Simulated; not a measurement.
Theory: DFT PBE, scalar-relativistic, plane waves, PAW. Settings: cutoff 420 eV, Γ-centred meshes spaced at most about 0.3 Å⁻¹, and about 0.25 Å⁻¹ or finer for metals (2π included), Gaussian smearing. No spin polarisation.

These are static total energies at zero pressure.

Problem. Order these relaxed structures of Ru₂Pt by energy, lowest first, with the energy over the lowest of them.
A.

```
Ru Pt
1.0
    -1.36116    1.36116    5.83013
     1.36116   -1.36116    5.83013
     1.36116    1.36116   -5.83013
Ru Pt
2 1
Direct
  0.32504 0.32504 0.00000
  0.67496 0.67496 0.00000
  0.00000 0.00000 0.00000
```

B.

```
Ru Pt
1.0
     2.75107    0.00000    0.00000
    -1.37553    2.38249    0.00000
     0.00000    0.00000   13.22017
Ru Pt
4 2
Direct
  0.33333 0.66667 0.92322
  0.66667 0.33333 0.42322
  0.33333 0.66667 0.57678
  0.66667 0.33333 0.07678
  0.66667 0.33333 0.75000
  0.33333 0.66667 0.25000
```

Solution. A (0 meV/atom), B (36 meV/atom). Forms: A I4/mmm; B P6_3/mmc. Counting all near atoms (those within 1.25 times the shortest distance at each site): A has Ru 12, Pt 12; B has Ru 12, Pt 12. Both come from invented guesses.

Spin–orbit coupling, which can matter for Pt, is left out. Cells relaxed within their symmetry can be saddle points. Some types were kept out of the candidates beforehand, so the set may lack a known form.
